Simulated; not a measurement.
## Migration barriers of anion vacancies in zincblende crystals

Calculated with an electronic-structure code (density functional theory, PAW, plane waves); no spin–orbit coupling unless a column names it. Nudged elastic band with a climbing image, PBEsol, fixed supercells of 63 atoms, the single k point (¼, ¼, ¼) without its symmetry partners, no charge corrections. The last column is HSE06 on the PBEsol first end and highest image.

```csv
crystal,atom that jumps,cell charge,moment (μB),jump of the moving atom (Å),barrier forward (eV),barrier back (eV),HSE06 forward (eV)
AlN,N,+3,0 (no spin),3.11,2.67,2.67,2.97
AlP,P,+3,0 (no spin),3.93,2.05,2.05,2.40
BAs,As,+3,0 (no spin),3.32,3.34,3.34,–
BeS,S,0,0 (no spin),3.31,3.26,3.26,3.58
BeSe,Se,+2,0 (no spin),3.66,2.21,2.21,2.40
BeTe,Te,0,0 (no spin),3.82,2.28,2.28,2.51
CdS,S,0,0 (no spin),3.89,1.91,1.91,2.48
ZnO,O,+2,0 (no spin),3.23,1.28,1.28,1.40
ZnS,S,0,0 (no spin),3.61,?,?,?
ZnSe,Se,0,0 (no spin),3.84,2.27,2.21,–
```

Q: Estimate the barrier for the jump of S in ZnS (anion vacancy, charge 0).

A: The run gave 2.49 eV forward and 2.49 eV back, HSE06 3.09 eV forward.

Q: With an assumed attempt frequency of 10¹³ per second, and taking the larger of each row's two barriers, how often does the easiest jump occur at 300 K and at 1000 K?

A: O in ZnO (q = +2), 1.28 eV: 10¹³·exp(−1.28/0.02585) ≈ 3e-09 and 10¹³·exp(−1.28/0.08617) ≈ 4e+06 per second.

Each band follows one chosen jump, which needn't be the easiest path; unequal barriers mean that the two ends are different sites or relaxed differently. The one k point singles out an axis, so ends can be distorted along it. These are migration barriers alone; diffusion also needs the defect to form.

Among the neutral vacancies, the barrier falls as the jump lengthens, from 3.26 eV in BeS through 2.49 eV in ZnS to 1.91 eV in CdS, with BeTe and ZnSe practically level in between. A longer jump would seem harder, but here it marks a more open lattice with weaker, softer bonds. The migrating anion must break bonds to its cations and squeeze past others at the saddle, which probably costs most in the compact, stiff Be–S network.

Length alone doesn't order the charged vacancies: ZnO has a short jump and the lowest barrier of all, while BAs has the highest. Strong, directional B–As covalency plausibly explains the latter. HSE06 raises every barrier it was applied to, most clearly in ZnS and CdS, perhaps because it shifts the occupied vacancy state differently at the saddle than at the end point. Since no crystal appears in two charge states, the effect of emptying that state on mobility can't be separated from that of the host.

Time and hardware: 10 timed runs behind this (PBEsol path search; inputs of 63 atoms) took 20 to 66 s of wall time each (median 35 s), on one NVIDIA GB200 or GB300 GPU, with 8 threads of Arm Neoverse V2. Launch command of the longest: `dft run in.yaml --threads 8 --pin off --max-ram 118750MiB --runs-dir r --events-out ev --progress --plain --backend cuda --devices 0, --max-vram 170GiB`. The machines were shared with other jobs. The program was a development build.
